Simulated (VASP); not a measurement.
# BN (F-43m) in VASP: further runs

Runs on BN. Level: PBE. Tasks: single point, relaxation of cell and atoms.

Program: VASP 6.6.1. These are calculated values, not measurements. Logs are shortened: lines on timing, memory, paths and dates and some standing lists are left out, and cuts for length are marked.

**The experiment to reproduce.**

From a printed reference work, monograph, for a bulk crystal of BN at 300 K: band gap 6.4 eV (indirect).

The results are compared with them further down.

## 1. The cell of the first run

It takes space group F-43m (No. 216, cubic). Conventional cell: a = 3.625 Å, b = 3.625 Å, c = 3.625 Å, α = 90.00°, β = 90.00°, γ = 90.00°. B (site symmetry -43m) has 4 N at 1.57 Å within 2.1 Å. N (site symmetry -43m) has 4 B at 1.57 Å within 2.1 Å.

## 2. Single point, PBE

Input file INCAR:

```
PREC     = Accurate       # precision mode
ENCUT    = 600            # plane-wave cutoff, eV
EDIFF    = 1E-6           # SCF threshold, eV
ISMEAR   = 0              # smearing method
SIGMA    = 0.1            # smearing width, eV
LREAL    = F              # projectors in reciprocal space
LASPH    = T              # aspherical terms in the spheres
NELM     = 120            # most SCF steps
ALGO     = Normal         # electronic algorithm
ISIF     = 2              # what is computed and relaxed
LWAVE    = F              # write WAVECAR
LCHARG   = F              # write CHGCAR
GGA      = PE             # functional
NBANDS   = 11             # bands
GGA_COMPAT= F
```

Input file KPOINTS:

```
Automatic mesh
0
Gamma
  11 11 11
```

Input file POSCAR:

```
BN
1.0
    0.0000000000      1.8123667720      1.8123667720
    1.8123667720      0.0000000000      1.8123667720
    1.8123667720      1.8123667720      0.0000000000
B N
1 1
Direct
    0.0000000000      0.0000000000      0.0000000000
    0.2500000000      0.2500000000      0.2500000000
```

Potentials or basis: VASP PAW PBE potentials, release 64 (B, N).

Command:

```
cat potpaw_PBE.64/B/POTCAR potpaw_PBE.64/N/POTCAR > POTCAR
mpirun -np 1 vasp_std > vasp.out
```

OUTCAR:

```text
PREC = Accurate
   ENCUT = 600
   EDIFF = 1E-6
   ISMEAR = 0
   LREAL = F
   LASPH = T
   NELM = 120
   ISIF = 2
   GGA = PE

 ion  position               nearest neighbor table
   1  0.000  0.000  0.000-   2 1.57   2 1.57   2 1.57   2 1.57
   2  0.250  0.250  0.250-   1 1.57   1 1.57   1 1.57   1 1.57

  LATTYP: Found a face centered cubic cell.
 ALAT       =     3.6247335440

  Lattice vectors:

 A1 = (   0.0000000000,   1.8123667720,   1.8123667720)
 A2 = (   1.8123667720,   0.0000000000,   1.8123667720)
 A3 = (   1.8123667720,   1.8123667720,   0.0000000000)

Analysis of symmetry for initial positions (statically):
=====================================================================
 Subroutine PRICEL returns:
 Original cell was already a primitive cell.

 Routine SETGRP: Setting up the symmetry group for a
 face centered cubic supercell.

 Subroutine GETGRP returns: Found 24 space group operations
 (whereof 24 operations were pure point group operations)
 out of a pool of 48 trial point group operations.

The static configuration has the point symmetry T_d .

Analysis of symmetry for dynamics (positions and initial velocities):
=====================================================================
 Subroutine PRICEL returns:
 Original cell was already a primitive cell.

 Routine SETGRP: Setting up the symmetry group for a
 face centered cubic supercell.

 Subroutine GETGRP returns: Found 24 space group operations
 (whereof 24 operations were pure point group operations)
 out of a pool of 48 trial point group operations.

The dynamic configuration has the point symmetry T_d .

 Subroutine INISYM returns: Found 24 space group operations
 (whereof 24 operations are pure point group operations),
 and found     1 'primitive' translations

----------------------------------------------------------------------------------------

                                     Primitive cell

  volume of cell :      11.9061

  direct lattice vectors                    reciprocal lattice vectors
     0.000000000  1.812366772  1.812366772    -0.275882348  0.275882348  0.275882348
     1.812366772  0.000000000  1.812366772     0.275882348 -0.275882348  0.275882348
     1.812366772  1.812366772  0.000000000     0.275882348  0.275882348 -0.275882348

  length of vectors
     2.563073669  2.563073669  2.563073669     0.477842243  0.477842243  0.477842243

  position of ions in fractional coordinates (direct lattice)
     0.000000000  0.000000000  0.000000000
     0.250000000  0.250000000  0.250000000

  ion indices of the primitive-cell ions
   primitive index   ion index
                 1           1
                 2           2

----------------------------------------------------------------------------------------

 KPOINTS: Automatic mesh

Automatic generation of k-mesh.
 Grid dimensions read from file:
 generate k-points for:   11   11   11

 Generating k-lattice:

  Cartesian coordinates                     Fractional coordinates (reciprocal lattice)
    -0.025080213  0.025080213  0.025080213     0.090909091  0.000000000  0.000000000
     0.025080213 -0.025080213  0.025080213     0.000000000  0.090909091  0.000000000
     0.025080213  0.025080213 -0.025080213     0.000000000  0.000000000  0.090909091

  Length of vectors
     0.043440204  0.043440204  0.043440204

  Shift w.r.t. Gamma in fractional coordinates (k-lattice)
     0.000000000  0.000000000  0.000000000

 Subroutine IBZKPT returns following result:
 ===========================================

 Found     56 irreducible k-points:

 Following reciprocal coordinates:
            Coordinates               Weight
  0.000000  0.000000  0.000000      1.000000
  0.090909  0.000000  0.000000      8.000000
  0.181818  0.000000  0.000000      8.000000
  0.272727  0.000000  0.000000      8.000000
  0.363636  0.000000  0.000000      8.000000
  0.454545  0.000000  0.000000      8.000000
[... 16 lines left out ...]
 -0.272727  0.181818  0.000000     24.000000
 -0.181818  0.181818  0.000000     12.000000
 [... further k-points ...]
   k-points           NKPTS =     56   k-points in BZ     NKDIM =     56   number of bands    NBANDS=     11
   number of dos      NEDOS =    301   number of ions     NIONS =      2
   total plane-waves  NPLWV =   8000
   dimension x,y,z NGX =    20 NGY =   20 NGZ =   20
   dimension x,y,z NGXF=    40 NGYF=   40 NGZF=   40
   ions per type =               1   1
   NGX,Y,Z   is equivalent  to a cutoff of  12.97, 12.97, 12.97 a.u.
   NGXF,Y,Z  is equivalent  to a cutoff of  25.94, 25.94, 25.94 a.u.
 SYSTEM =  unknown system
   PREC   = accura    normal or accurate (medium, high low for compatibility)
   ISTART =      0    job   : 0-new  1-cont  2-samecut
   ICHARG =      2    charge: 1-file 2-atom 10-const
   ISPIN  =      1    spin polarized calculation?
   LNONCOLLINEAR =      F non collinear calculations
   LSORBIT =      F    spin-orbit coupling
   LASPH  =      T    aspherical Exc in radial PAW
   ENCUT  =  600.0 eV  44.10 Ry    6.64 a.u.   5.12  5.12  5.12*2*pi/ulx,y,z
   NELM   =    120;   NELMIN=  2; NELMDL= -5     # of ELM steps
   EDIFF  = 0.1E-05   stopping-criterion for ELM
   LREAL  =      F    real-space projection
   EDIFFG = 0.1E-04   stopping-criterion for IOM
   NSW    =      0    number of steps for IOM
   IBRION =     -1    ionic relax: 0-MD 1-quasi-New 2-CG
   NFREE  =      0    steps in history (QN), initial steepest desc. (CG)
   ISIF   =      2    stress and relaxation
   ISYM   =      2    0-nonsym 1-usesym 2-fastsym
   POTIM  = 0.5000    time-step for ionic-motion
   TEBEG  =    0.0;   TEEND  =   0.0 temperature during run
   PSTRESS=    0.0 pullay stress
   NELECT =       8.0000    total number of electrons
   NUPDOWN=      -1.0000    fix difference up-down
   EMIN   =  10.00;   EMAX   =-10.00  energy-range for DOS
   EFERMI =   0.00;   METHOD = LEGACY
   ISMEAR =     0;   SIGMA  =   0.10  broadening in eV -4-tet -1-fermi 0-gaus
   EFERMI_NEDOS =   21; number of points for ismear=-14 and -15
   IALGO  =     38    algorithm
   IMIX   =      4    mixing-type and parameters
     AMIX     =   0.40;   BMIX     =  1.00
     AMIX_MAG =   1.60;   BMIX_MAG =  1.00
  volume/ion in A,a.u.               =       5.95        40.17
  Fermi-wavevector in a.u.,A,eV,Ry     =   1.433889  2.709656 27.974074  2.056036
  Thomas-Fermi vector in A             =   2.553357
   LORBIT       =      0    0 simple, 1 ext, 2 COOP (PROOUT), +10 PAW based schemes
   GGA     = PE    functional components
   LHFCALC =     F    Hartree Fock is set to
   AEXX    =    0.0000 exact exchange contribution
   IVDW    =     0    specifies the selected vdW correction
   LEPSILON=     F    determine dielectric tensor
   LRPA    =     F    only Hartree local field effects (RPA)
 non-spin polarized calculation
 Gauss-broadening in eV      SIGMA  =   0.10
  energy-cutoff  :      600.00
  volume of cell :       11.91
 maximum number of plane-waves:       411
   NGX = 11   NGY = 11   NGZ = 11

 number of electron       7.9999999 magnetization

 Free energy of the ion-electron system (eV)
  ---------------------------------------------------
  ext. energy  EPLUGINS =         0.00000000
  ---------------------------------------------------
  free energy    TOTEN  =       -17.45459244 eV

  energy without entropy =      -17.45459244  energy(sigma->0) =      -17.45459244

 E-fermi :   7.7867     XC(G=0): -12.7824

 val. band max:        7.3035051338   @ k =   0.0000   0.0000   0.0000
 cond. band min:      11.8571895157   @ k =   0.4545   0.4545   0.0000
 fundamental gap:      4.5536843819
 Fermi energy:         7.7867270607

 k-point     1 :       0.0000    0.0000    0.0000
  band No.  band energies     occupation
      1     -12.8358      2.00000
      2       7.3035      2.00000
      3       7.3035      2.00000
      4       7.3035      2.00000
      5      16.0849      0.00000
      6      16.0849      0.00000
      7      16.0849      0.00000
      8      17.5226      0.00000
      9      31.9046      0.00000
     10      34.9718      0.00000
     11      34.9718      0.00000

 k-point     2 :       0.0909    0.0000    0.0000
  band No.  band energies     occupation
      1     -12.6361      2.00000
      2       6.2398      2.00000
      3       7.0927      2.00000
      4       7.0927      2.00000
      5      16.3099      0.00000
      6      16.4045      0.00000
      7      16.4045      0.00000
      8      18.1943      0.00000
      9      31.6826      0.00000
     10      32.5957      0.00000
     11      32.5957      0.00000

 k-point     3 :       0.1818    0.0000    0.0000
  band No.  band energies     occupation
      1     -12.0462      2.00000
      2       3.8730      2.00000
      3       6.5970      2.00000
      4       6.5970      2.00000
      5      16.6316      0.00000
      6      17.1117      0.00000
      7      17.1117      0.00000
      8      19.6891      0.00000
      9      31.0670      0.00000
     10      31.0670      0.00000
     11      31.0829      0.00000

 k-point     4 :       0.2727    0.0000    0.0000
  band No.  band energies     occupation
      1     -11.1021      2.00000
      2       1.1883      2.00000
      3       6.0562      2.00000
      4       6.0562      2.00000
      5      16.9399      0.00000
      6      17.7114      0.00000
      7      17.7114      0.00000
      8      21.0756      0.00000
      9      30.5510      0.00000
     10      30.9302      0.00000
     11      30.9302      0.00000
[... 239 lines left out ...]
 k-point    22 :      -0.3636    0.1818    0.0000
  band No.  band energies     occupation
      1      -8.5947      2.00000
      2      -1.9639      2.00000
      3       2.7608      2.00000
      4       4.9360      2.00000
      5      16.7422      0.00000
      6      19.4430      0.00000
      7      19.5748      0.00000
      8      22.6772      0.00000
      9      28.3740      0.00000
     10      31.0885      0.00000
     11      33.9025      0.00000

 k-point    23 :      -0.2727    0.1818    0.0000
  band No.  band energies     occupation
      1      -9.7068      2.00000
      2      -0.1382      2.00000
      3       2.8335      2.00000
      4       5.5974      2.00000
      5      17.4625      0.00000
      6      18.7294      0.00000
      7      19.1299      0.00000
      8      21.5680      0.00000
      9      29.1509      0.00000
     10      29.3519      0.00000
     11      33.8992      0.00000

 k-point    24 :      -0.1818    0.1818    0.0000
  band No.  band energies     occupation
      1     -10.7905      2.00000
      2       1.7868      2.00000
      3       3.5758      2.00000
      4       6.2671      2.00000
      5      17.8447      0.00000
      6      17.8903      0.00000
      7      18.3218      0.00000
      8      20.6807      0.00000
      9      28.5201      0.00000
     10      29.5671      0.00000
     11      33.9486      0.00000

 [... further k-points ...]

------------------------ aborting loop because EDIFF is reached ----------------------------------------

  FORCE on cell =-STRESS in cart. coord.  units (eV):
  Direction    XX          YY          ZZ          XY          YZ          ZX
  --------------------------------------------------------------------------------------
  -------------------------------------------------------------------------------------
  Total       -0.0032765     -0.0032765     -0.0032765     -0.0000000      0.0000000     -0.0000000
  in kB       -0.4409174     -0.4409174     -0.4409174     -0.0000000      0.0000000     -0.0000000
  external PRESSURE =      -0.4409174 kB  Pullay stress =       0.0000000 kB

 VOLUME and BASIS-vectors are now :
 -----------------------------------------------------------------------------
  energy-cutoff  :      600.00
  volume of cell :       11.91
      direct lattice vectors                 reciprocal lattice vectors
     0.000000000  1.812366772  1.812366772    -0.275882348  0.275882348  0.275882348
     1.812366772  0.000000000  1.812366772     0.275882348 -0.275882348  0.275882348
     1.812366772  1.812366772  0.000000000     0.275882348  0.275882348 -0.275882348

 POSITION                                       TOTAL-FORCE (eV/Angst)
 -----------------------------------------------------------------------------------
      0.00000      0.00000      0.00000         0.000000      0.000000     -0.000000
      0.90618      0.90618      0.90618        -0.000000     -0.000000      0.000000
 -----------------------------------------------------------------------------------
    total drift:                                0.000000      0.000000      0.000000

  FREE ENERGIE OF THE ION-ELECTRON SYSTEM (eV)
  ---------------------------------------------------
  free  energy   TOTEN  =       -17.4545924381 eV

  energy  without entropy=      -17.4545924381  energy(sigma->0) =      -17.45459244
```

It took 8.6 s on 1 thread of AMD EPYC (Zen 4), shared host; peak memory 0.09 GiB.

Results:

```yaml
Free_energy: -17.4546 eV
Pressure: 0.0 GPa
Band_gap_on_the_k_mesh: 4.55 eV (least direct gap 8.78 eV)
```

Levels at points of the mesh, in eV from the valence-band top:
| k point | band 1 | band 2 | band 3 | band 4 | band 5 | band 6 | band 7 | band 8 | band 9 |
| --- | --- | --- | --- | --- | --- | --- | --- | --- | --- |
| (0.00, 0.00, 0.00) | -20.14 | 0.00 | 0.00 | 0.00 | 8.78 | 8.78 | 8.78 | 10.22 | 24.60 |

Caveat: an odd mesh through Γ misses points on the zone boundary, where band edges can lie.

## 3. Relaxation of cell and atoms, PBE

This run uses another cell than the first one, of 5.91 Å³/atom.

Input file INCAR:

```
SYSTEM = BN
ALGO = Normal ; EDIFF = 1E-7
EDIFFG = -0.01 ; ENCUT = 600
GGA = PE ; GGA_COMPAT = .FALSE.
IBRION = 2 ; ISIF = 3
ISMEAR = 0 ; LASPH = .TRUE.
LCHARG = .FALSE. ; LREAL = .FALSE.
LWAVE = .FALSE. ; NELM = 120
NELMIN = 4 ; NSW = 80
PREC = Accurate ; SIGMA = 0.1
```

Input file KPOINTS:

```
k-points
0
G
  11 11 11
  0 0 0
```

Input file POSCAR:

```
BN
1.0
    0.0000000000      1.8075000000      1.8075000000
    1.8075000000      0.0000000000      1.8075000000
    1.8075000000      1.8075000000      0.0000000000
B N
1 1
Direct
    0.0000000000      0.0000000000      0.0000000000
    0.2500000000      0.2500000000      0.2500000000
```

Potentials or basis: VASP PAW PBE potentials, release 64 (B, N).

Command:

```
cat potpaw_PBE.64/B/POTCAR potpaw_PBE.64/N/POTCAR > POTCAR
mpirun -np 1 vasp_std > vasp.out
```

Wall time 8.7 s (1 thread of Intel Xeon 8481C, shared host); peak memory 0.12 GiB.

It converged, with:

| Quantity | Value |
| --- | --- |
| Free energy | -17.4543 eV |
| Relaxed volume | 5.95 Å³/atom |
| Relaxed cell | a = 2.563 Å, b = 2.563 Å, c = 2.563 Å, α = 60.00°, β = 60.00°, γ = 60.00° |
| Space group after relaxing (to 0.1 Å) | F-43m (No. 216) |
| Energy gained by relaxing | 0.4 meV/atom |
| Ionic steps | 3 |
| Pressure after relaxing | 0.0 GPa |
| Band gap on the k mesh | 4.55 eV (least direct gap 8.78 eV) |

The path:
```
step  energy change (eV)  largest force (eV/Å)  pressure (GPa)  volume (Å³)
   1              0.0000                0.0000            3.01        11.81
   2              0.0000                0.0000           -2.96        12.00
   3             -0.0009                0.0000            0.01        11.90
```

Final structure:
```
B N
1.0
     0.00000    1.81228    1.81228
     1.81228    0.00000    1.81228
     1.81228    1.81228    0.00000
B N
1 1
Cartesian
  0.0000 0.0000 0.0000
  0.9061 0.9061 0.9061
```

Levels at points of the mesh, in eV from the valence-band top:
```csv
k point,band 1,band 2,band 3,band 4,band 5,band 6,band 7,band 8
"(0.00, 0.00, 0.00)",-20.14,0.00,0.00,0.00,8.78,8.78,8.78,10.22
```

Caveat: an odd mesh through Γ misses points on the zone boundary, where band edges can lie.

## 4. How close it comes

Step 2. Against the measured gap of BN, 6.4 eV (indirect; 300 K; a printed reference work, monograph), the calculated 4.55 eV is off by -1.85 eV. The value is that of PBE on a finite k mesh, which can miss the band edges, without temperature or zero-point motion. Semilocal functionals fall short of measured gaps as a rule.
